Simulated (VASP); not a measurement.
# TiTe (Fm-3m) in VASP: a series of runs, part 2 of 2

VASP 6.6.1. The steps go on from the part before.

### 3 Relaxation of cell and atoms, LDA

INCAR reads:

```
PREC = Accurate
ENCUT = 600
EDIFF = 1E-6
ISMEAR = -1
SIGMA = 0.05
LREAL = False
LASPH = True
NELM = 60
ALGO = Normal
ISIF = 3
LWAVE = False
LCHARG = False
GGA = CA
IBRION = 2
NSW = 40
EDIFFG = -0.02
```

KPOINTS reads:

```
regular mesh
0
Gamma
  8 8 8
```

POSCAR reads:

```
TiTe
1.0
    0.0000000000      3.0500668100      3.0500668100
    3.0500668100      0.0000000000      3.0500668100
    3.0500668100      3.0500668100      0.0000000000
Ti Te
1 1
Direct
    0.5000000000      0.5000000000      0.5000000000
    0.0000000000      0.0000000000      0.0000000000
```

Potentials or basis: VASP PAW LDA potentials, release 64 (Ti_sv, Te).

Run with:

```console
> cat potpaw_LDA.64/Ti_sv/POTCAR potpaw_LDA.64/Te/POTCAR > POTCAR
> mpirun -np 1 vasp_std > vasp.out
```

OUTCAR:

```text
PREC = Accurate
   ENCUT = 600
   EDIFF = 1E-6
   ISMEAR = -1
   LREAL = False
   LASPH = True
   NELM = 60
   ISIF = 3
   GGA = CA
   IBRION = 2
   NSW = 40
   EDIFFG = -0.02

 ion  position               nearest neighbor table
   1  0.500  0.500  0.500-   2 3.05   2 3.05   2 3.05   2 3.05   2 3.05   2 3.05
   2  0.000  0.000  0.000-   1 3.05   1 3.05   1 3.05   1 3.05   1 3.05   1 3.05

  LATTYP: Found a face centered cubic cell.
 ALAT       =     6.1001336200

  Lattice vectors:

 A1 = (   0.0000000000,   3.0500668100,   3.0500668100)
 A2 = (   3.0500668100,   0.0000000000,   3.0500668100)
 A3 = (   3.0500668100,   3.0500668100,   0.0000000000)

Analysis of symmetry for initial positions (statically):
=====================================================================
 Subroutine PRICEL returns:
 Original cell was already a primitive cell.

 Routine SETGRP: Setting up the symmetry group for a
 face centered cubic supercell.

 Subroutine GETGRP returns: Found 48 space group operations
 (whereof 48 operations were pure point group operations)
 out of a pool of 48 trial point group operations.

The static configuration has the point symmetry O_h .

Analysis of symmetry for dynamics (positions and initial velocities):
=====================================================================
 Subroutine PRICEL returns:
 Original cell was already a primitive cell.

 Routine SETGRP: Setting up the symmetry group for a
 face centered cubic supercell.

 Subroutine GETGRP returns: Found 48 space group operations
[... 151 lines left out ...]
  free energy    TOTEN  =       -12.30690419 eV

  energy without entropy =      -12.26543045  energy(sigma->0) =      -12.28616732

 E-fermi :   6.4796     XC(G=0):  -9.7827

 val. band max:        6.4588322138   @ k =  -0.2500   0.1250   0.0000
 cond. band min:       6.4800480262   @ k =   0.5000   0.5000   0.0000
 fundamental gap:      0.0212158123
 Fermi energy:         6.4796397876

 k-point     1 :       0.0000    0.0000    0.0000
  band No.  band energies     occupation
      1     -50.7547      2.00000
      2     -27.3980      2.00000
      3     -27.3980      2.00000
      4     -27.3980      2.00000
      5      -6.0831      2.00000
      6       5.0233      2.00000
      7       5.0233      2.00000
      8       5.0233      2.00000
      9       6.0172      1.99981
     10       6.0172      1.99981
     11       6.0172      1.99981
     12       6.1405      1.99774
     13       6.1405      1.99774
[... 439 lines left out ...]
--------------------------------------- Ionic step        3  -------------------------------------------

 number of electron      18.0000001 magnetization

 Free energy of the ion-electron system (eV)
  ---------------------------------------------------
  ext. energy  EPLUGINS =         0.00000000
  ---------------------------------------------------
  free energy    TOTEN  =       -13.19252666 eV

  energy without entropy =      -13.16645334  energy(sigma->0) =      -13.17949000

 E-fermi :  10.0294     XC(G=0): -11.1317

 val. band max:       10.0243475378   @ k =  -0.2500   0.1250   0.0000
 cond. band min:      10.0600699604   @ k =   0.5000   0.5000   0.0000
 fundamental gap:      0.0357224226
 Fermi energy:        10.0294055417

 k-point     1 :       0.0000    0.0000    0.0000
  band No.  band energies     occupation
      1     -46.8846      2.00000
      2     -23.5727      2.00000
      3     -23.5727      2.00000
      4     -23.5727      2.00000
      5      -4.1249      2.00000
      6       8.8185      2.00000
      7       8.8185      2.00000
      8       8.8185      2.00000
      9       9.1492      2.00000
     10       9.1492      2.00000
     11       9.1492      2.00000
     12       9.4938      1.99996
     13       9.4938      1.99996
[... 397 lines left out ...]
  FREE ENERGIE OF THE ION-ELECTRON SYSTEM (eV)
  ---------------------------------------------------
  free  energy   TOTEN  =       -13.1925266636 eV

  energy  without entropy=      -13.1664533431  energy(sigma->0) =      -13.17949000

 reached required accuracy - stopping structural energy minimisation
```

OSZICAR:

```text
N       E                     dE             d eps       ncg     rms          rms(c)
DAV:   1     0.141528909026E+03    0.14153E+03   -0.96767E+03   754   0.148E+03
DAV:   2     0.943890781240E+00   -0.14059E+03   -0.13810E+03   774   0.370E+02
DAV:   3    -0.131270217808E+02   -0.14071E+02   -0.13804E+02  1448   0.965E+01
DAV:   4    -0.138479209779E+02   -0.72090E+00   -0.70784E+00   985   0.196E+01
[... 33 lines left out ...]
DAV:   7    -0.131924011917E+02   -0.56108E-03   -0.70733E-03   996   0.724E-01    0.163E-01
DAV:   8    -0.131924864291E+02   -0.85237E-04   -0.14072E-03   934   0.442E-01    0.728E-02
DAV:   9    -0.131925261081E+02   -0.39679E-04   -0.15586E-04   829   0.117E-01    0.165E-02
DAV:  10    -0.131925274553E+02   -0.13473E-05   -0.87586E-06   898   0.276E-02    0.108E-02
DAV:  11    -0.131925266636E+02    0.79172E-06   -0.14780E-06   571   0.141E-02
   3 F= -.13192527E+02 E0= -.13179490E+02  d E =-.885622E+00
```

Run time: 28 s. Hardware: 1 thread of Intel Xeon 6975P-C (Granite Rapids), shared host; peak memory 0.19 GiB.

What came out:

* Free energy: -13.1925 eV
* Relaxed volume: 21.00 Å³/atom
* Relaxed cell: a = 3.902 Å, b = 3.902 Å, c = 3.902 Å, α = 60.00°, β = 60.00°, γ = 60.00°
* Space group after relaxing (to 0.05 Å): Fm-3m (No. 225)
* Energy gained by relaxing: 442.8 meV/atom
* Ionic steps: 3
* Pressure after relaxing: -0.1 GPa

Step by step:
| step | energy change (eV) | largest force (eV/Å) | pressure (GPa) | volume (Å³) |
| --- | --- | --- | --- | --- |
| 1 | 0.0000 | 0.0000 | -14.53 | 56.75 |
| 2 | -0.7626 | 0.0000 | 11.18 | 38.13 |
| 3 | -0.8856 | 0.0000 | -0.06 | 42.00 |

Final structure:
```
Ti Te
1.0
     0.00000    2.75890    2.75890
     2.75890    0.00000    2.75890
     2.75890    2.75890    0.00000
Ti Te
1 1
Cartesian
  2.7589 2.7589 2.7589
  0.0000 0.0000 0.0000
```

Levels at points of the mesh, in eV from the Fermi level:
| k point | band 5 | band 6 | band 7 | band 8 | band 9 | band 10 | band 11 | band 12 | band 13 |
| --- | --- | --- | --- | --- | --- | --- | --- | --- | --- |
| (0.00, 0.00, 0.00) | -14.15 | -1.21 | -1.21 | -1.21 | -0.88 | -0.88 | -0.88 | -0.54 | -0.54 |
| (0.50, 0.00, 0.00) | -12.43 | -7.21 | -4.00 | -4.00 | 0.36 | 0.36 | 0.67 | 2.45 | 3.88 |
| (0.50, 0.50, 0.00) | -12.40 | -6.18 | -3.35 | -3.35 | -2.26 | 0.03 | 0.79 | 0.79 | 0.96 |

Caveat: the volume moved by over 15 % at a fixed basis, so the end points are rough; the bands computed are all filled at some k points, so no gap is given. The run has no spin-orbit coupling, so splittings on Te are missing.

### 4 Relaxation of cell and atoms, PBEsol

INCAR reads:

```
ALGO = Fast
EDIFF = 1E-6
EDIFFG = -0.02
ENCUT = 600
GGA = PS
IBRION = 2
ISIF = 3
ISMEAR = -1
LASPH = True
LCHARG = False
LREAL = False
LWAVE = False
NELM = 100
NSW = 60
PREC = Accurate
SIGMA = 0.05
```

KPOINTS reads:

```
k-points
0
Gamma
  8 8 8
```

POSCAR is that of step 3.

Potentials or basis: VASP PAW PBE potentials, release 64 (Ti_sv, Te).

Run with:

```console
> cat potpaw_PBE.64/Ti_sv/POTCAR potpaw_PBE.64/Te/POTCAR > POTCAR
> mpirun -np 1 vasp_std > vasp.out
```

Run time: 1.8 min. Hardware: 1 thread of Intel Xeon 6975P-C (Granite Rapids), shared host; peak memory 0.23 GiB.

It converged, with:

```
Free energy                            : -12.6370 eV
Relaxed volume                         : 21.56 Å³/atom
Relaxed cell                           : a = 3.936 Å, b = 3.936 Å, c = 3.936 Å, α = 60.00°, β = 60.00°, γ = 60.00°
Space group after relaxing (to 0.05 Å) : Fm-3m (No. 225)
Energy gained by relaxing              : 358.9 meV/atom
Ionic steps                            : 3
Pressure after relaxing                : 0.0 GPa
```

Step by step:
| step | energy change (eV) | largest force (eV/Å) | pressure (GPa) | volume (Å³) |
| --- | --- | --- | --- | --- |
| 1 | 0.0000 | 0.0000 | -13.01 | 56.75 |
| 2 | -0.6365 | 0.0000 | 8.32 | 39.85 |
| 3 | -0.7178 | 0.0000 | 0.00 | 43.13 |

Final structure:
```xyz
2
Lattice="0.0000 2.7834 2.7834 2.7834 0.0000 2.7834 2.7834 2.7834 0.0000" Properties=species:S:1:pos:R:3 pbc="T T T"
Ti    2.7834    2.7834    2.7834
Te    0.0000    0.0000    0.0000
```

Levels at points of the mesh, in eV from the Fermi level:
```tsv
k point	band 7	band 8	band 9	band 10	band 11	band 12
(0.00, 0.00, 0.00)	-1.27	-1.27	-0.85	-0.85	-0.85	-0.52
(0.50, 0.00, 0.00)	-3.94	-3.94	0.36	0.36	0.68	2.32
(0.50, 0.50, 0.00)	-3.37	-3.37	-2.21	0.03	0.77	0.77
```

Caveat: the volume moved by over 15 % at a fixed basis, so the end points are rough; the bands computed are all filled at some k points, so no gap is given; the PAW data sets were made with another functional, which shifts forces and pressure a little. The run has no spin-orbit coupling, so splittings on Te are missing.

### 5 Summary

| level | potentials or basis | pressure (GPa) | relaxed volume (Å³/atom) |
| --- | --- | --- | --- |
| PBE | VASP PAW PBE potentials, release 64 (Ti_sv, Te) | 0.0 | 22.57 |
| LDA | VASP PAW LDA potentials, release 64 (Ti_sv, Te) | -0.1 | 21.00 |
| PBEsol | VASP PAW PBE potentials, release 64 (Ti_sv, Te) | 0.0 | 21.56 |

Alike in all rows: task relaxation of cell and atoms; no spin polarisation; cell relaxed; k mesh 8 × 8 × 8; cutoff (eV) 600; smearing fermi-dirac 0.05 eV.

Caveats: the volume moved by over 15 % at a fixed basis, so the end points are rough; the bands computed are all filled at some k points, so no gap is given; the PAW data sets were made with another functional, which shifts forces and pressure a little (some runs).

Total energies depend on the potentials used, so only differences within one code and one set of settings carry meaning.
